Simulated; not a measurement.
Level: HSE06, no spin polarisation; 420 eV; 3×3×3 Γ-centred mesh; fermi-dirac occupations (width 0.1 eV); the program, fixed geometry.

Computed maps in the lattice plane spanned by b (left to right, 5.01 Å, 15 points from zero) and c (bottom to top, 5.01 Å, 15 points from zero), 60° apart, at height 0.625 along a. The fields are smooth PAW ones with compensation charges, not the true ones near nuclei.

Valence density. Digits on a logarithmic scale: 0 up to 0.03 e/Å³, each further digit a factor of 1.6, 9 from 1.3 e/Å³ up:
```
544444555678765
665445566656656
887555689865567
999865699996568
999986699999657
999996679999866
699997568999965
568996556799865
455666555666655
444555667665554
444445699986544
444445699998544
444444589999754
444444569999864
444444456999865
```

ELF. Ten even steps from '0' (0.07) to '9' (0.70):
```
444334443111123
123454221222222
222243222112321
344223124421221
488412125962121
269731214894121
135531212454213
312221231122224
542112222211224
444433211123344
212453123312453
100244125742243
100024225984234
310014413684224
531124531243214
```

**Question.** The cell is LuNi2. Which atoms lie within 0.2 Å of this plane, and where (fractions of b and c)?

**Answer.** Ni at (0.62, 0.62), Ni at (0.62, 0.12), Ni at (0.12, 0.62). The whole cell:
```
Ni Lu
1.0
     0.00000    3.54087    3.54087
     3.54087    0.00000    3.54087
     3.54087    3.54087    0.00000
Ni Lu
4 2
Direct
  0.62500 0.62500 0.62500
  0.12500 0.62500 0.62500
  0.62500 0.62500 0.12500
  0.62500 0.12500 0.62500
  0.00000 0.00000 0.00000
  0.25000 0.25000 0.25000
```

Origin: a known structure type with other elements, at an estimated volume, so it need not be a known compound. Caveats: no spin polarisation, so a magnetic state may lie lower; hybrid functional on a coarse k mesh.

Time and hardware: the run behind this (6 atoms in its input) took 41 s (wall time) on 2 threads (processor not recorded). The program was a development build.
